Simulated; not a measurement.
What DFT gives for Cs₂PdC₂

```xyz
5
Lattice="5.5586 0.0000 0.0000 -2.7793 4.8139 0.0000 0.0000 0.0000 5.1630" Properties=species:S:1:pos:R:3 pbc="T T T"
C     0.0000    0.0000    1.9593
C     0.0000    0.0000    3.2036
Cs   -0.0003    3.2094    1.3852
Cs    2.7796    1.6045    3.7777
Pd    0.0000    0.0000    0.0000
```

Single point with LDA, with U_eff = 3.76 eV on C p (all-electron-ortho-atomic projectors), no spin polarisation. Cutoff 420 eV, PAW datasets, 5×5×5 Γ-centred k mesh, fermi-dirac filling (width 0.0333 eV).

- Electronic structure: The gap is 1.55 eV, indirect (the least direct gap found is 1.64 eV).
- Forces: The largest is on C2 (and as large on other atoms): 0.49 eV/Å, components (0.00, 0.00, 0.49). It makes 180° with the line to a nearest neighbour, C1 at 1.24 Å, pointing away from it.
- Stress: The pressure is -0.2 GPa (compression positive), so with the atoms held at these fractions the cell is close to zero pressure. The principal stresses -1.0, -1.0, 1.5 GPa differ, so its shape would change too.

Origin: a known structure type with other elements, at an estimated volume, so it need not be a known compound. Caveats: a Hubbard term without moments, so a magnetic state may lie lower; the mesh misses a band edge that the path finds.

The run behind this (5 atoms in its input) took 40 s (wall time) on one thread (processor not recorded). The program was a development build.
